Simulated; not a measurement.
All numbers below come from an electronic-structure code, DFT PBE, scalar-relativistic, plane waves, PAW. All cells share a 420 eV cutoff and Γ-centred k meshes spaced about 0.3 Å⁻¹ or finer (0.25 for metals, 2π included). No spin polarisation.

Relaxed forms of Sb₂TeO₅:

Cell 1.

```cif
data_structure
_symmetry_space_group_name_H-M 'Cmcm'
_symmetry_Int_Tables_number 63
_cell_length_a 4.1996
_cell_length_b 13.7206
_cell_length_c 12.1498
_cell_angle_alpha 90.000
_cell_angle_beta 90.000
_cell_angle_gamma 90.000
_cell_volume 700.09
loop_
_atom_site_label
_atom_site_type_symbol
_atom_site_symmetry_multiplicity
_atom_site_Wyckoff_symbol
_atom_site_fract_x
_atom_site_fract_y
_atom_site_fract_z
_atom_site_occupancy
Sb1 Sb 8 f 0.00000 0.15399 0.47519 1
Te1 Te 4 c 0.50000 0.29083 0.25000 1
O1 O 8 f 0.50000 0.38860 0.36574 1
O2 O 8 f 0.50000 0.20259 0.47917 1
O3 O 4 c 0.00000 0.27431 0.25000 1
```

Cell 2.

```cif
data_structure
_symmetry_space_group_name_H-M 'P1'
_symmetry_Int_Tables_number 1
_cell_length_a 4.0734
_cell_length_b 6.0674
_cell_length_c 6.4433
_cell_angle_alpha 110.595
_cell_angle_beta 107.838
_cell_angle_gamma 95.377
_cell_volume 138.23
loop_
_atom_site_label
_atom_site_type_symbol
_atom_site_symmetry_multiplicity
_atom_site_Wyckoff_symbol
_atom_site_fract_x
_atom_site_fract_y
_atom_site_fract_z
_atom_site_occupancy
Sb1 Sb 1 a 0.69103 0.42166 0.07823 1
Sb2 Sb 1 a 0.04080 0.92588 0.00666 1
Te1 Te 1 a 0.08303 0.16455 0.59069 1
O1 O 1 a 0.13275 0.28837 0.14109 1
O2 O 1 a 0.55227 0.98999 0.02769 1
O3 O 1 a 0.20912 0.93266 0.34364 1
O4 O 1 a 0.87662 0.92066 0.67218 1
O5 O 1 a 0.91436 0.57375 0.88362 1
```

Q: Order them by Kohn–Sham gap, widest first, and say which is lowest in energy.

A: Gaps on the mesh: 1.96 eV for cell 1, 1.11 eV for cell 2. Lowest in energy is cell 1; cell 2 lies 118 meV/atom higher. The lowest form also has the widest gap. Counting O atoms around Sb and Te (those within 1.25 times the shortest such distance or 1.15 times the sum of covalent radii; a plus sign parts nearer from farther groups; a slash parts the counts of unlike sites): cell 1 (Cmcm, 21.9 Å³/atom) has Sb 4, Te 4; cell 2 (P1, 17.3 Å³/atom) has Sb 2+2/6, Te 2.

Gaps are read on each cell's k mesh and can be smaller between its points; Kohn–Sham gaps at this level usually fall short of measured ones. The missing spin–orbit coupling can work the other way here. No dispersion correction is applied, so the spacing and binding between layers, chains or molecules are poorly described (Cmcm), and this can change margins and order among such cells. Spin–orbit coupling, which can matter for Sb and Te, is left out. Cells relaxed within their symmetry can be saddle points. Some structure types and database cells were kept out of the candidates from the start, so a known form may be missing.

Of two of the runs behind this (PBE cell relaxation; inputs of 8 to 16 atoms), the shorter took 2.6 min of wall time and the longer 9.3 min, on one thread of Intel Xeon 6975P-C (Granite Rapids). Launch command: `dft run input.yaml --threads 1 --pin off --max-ram 2560MiB --backend cpu --events-out ev --progress --plain --runs-dir out`. The hosts were shared with other jobs. The program was a development build.
